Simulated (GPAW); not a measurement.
Crystal: HgS.

```xyz
2
Lattice="3.8424 0.0000 0.0000 -1.9212 3.3276 0.0000 0.0000 0.0000 3.4918" Properties=species:S:1:pos:R:3 pbc="T T T"
Hg    0.0000    0.0000    0.0000
S     0.0000    2.2184    1.7459
```

The cell was built by a generator and needn't be a form met in nature.

Base run:

| Property | Result |
| --- | --- |
| Program | GPAW 26.7.0 |
| Functional | LDA |
| Potentials or basis | the program's PAW data sets (release 1.2.1) made for this functional |
| Cutoff | 600 eV |
| Basis | pw |
| k mesh | 8 × 8 × 8 |
| Occupations | fermi-dirac, width 0.05 eV |
| Spin | no spin polarisation |

Its results: pressure -5.9 GPa.

Q: The run is repeated on the same cell with these changes: functional from LDA to PBE; potentials or basis from the program's PAW data sets (release 1.2.1) made for this functional to GPAW PAW data sets (gpaw-data 1.2.1). What comes out?

A: Pressure 0.3 GPa.

Wall times with 2 atoms in the input: LDA band structure, 59 s; PBE band structure, 59 s. They ran on one thread of Arm Neoverse V1. The times give a sense of scale, and aren't a controlled comparison. The hosts were shared with other jobs, which can slow a run.
